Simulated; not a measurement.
Ni, simple cubic: geometry optimisation

These are results of DFT, r2SCAN, plane waves (500 eV) with PAW, scalar-relativistic, not measurements. (PAW data from PBE, frozen cores regenerated.)

k-point mesh 12×12×12, Fermi-Dirac smearing 0.05 eV, starting moments 0.80, -0.80 μB. Cell and atoms relax.

Starting structure:

```yaml
crystal:
  lattice:
    - [0.0, 2.2775907947, 2.2775907947]
    - [2.2775907947, 0.0, 2.2775907947]
    - [2.2775907947, 2.2775907947, 0.0]
  atoms:
    - { symbol: Ni, position: [0.0, 0.0, 0.0], spin: 0.8 }
    - { symbol: Ni, position: [0.5, 0.5, 0.5], spin: -0.8 }
hamiltonian:
  xc: r2scan
  pseudopotentials:
    kind: paw
    paw:
      Ni: "pseudopotentials/Ni.paw"
basis:
  ecutwfc: 500
  fft_grid_basis: typed
kpoints:
  mp_grid: { grid: [12, 12, 12], shift: [0, 0, 0] }
magnetization:
  spin_polarized: true
scf:
  occupations: { method: fermi_dirac, width: 0.05 }
relax:
  max_steps: 60
  f_tol: 0.01
  cell: {}
```

Q: The pressure at the start is 2.9 GPa. By how much does the volume change?

A: From 11.81 to 12.02 Å³ per atom, 1.7 %. The final cell has a = 2.290 Å.

Q: How much energy does the relaxation gain?

A: 1.8 meV per atom.

Q: Which magnetic state does it end in?

A: non-magnetic.

The r2SCAN relaxation behind this (2 atoms in its input) needed 72 s of wall time on one thread of Intel Xeon Platinum 8259CL (Skylake/Cascade Lake). The command was `dft run input.yaml --threads 1 --pin off --max-ram 3584MiB --backend cpu --events-out ev --progress --plain --runs-dir out`. The host was shared, and the program was a development build.
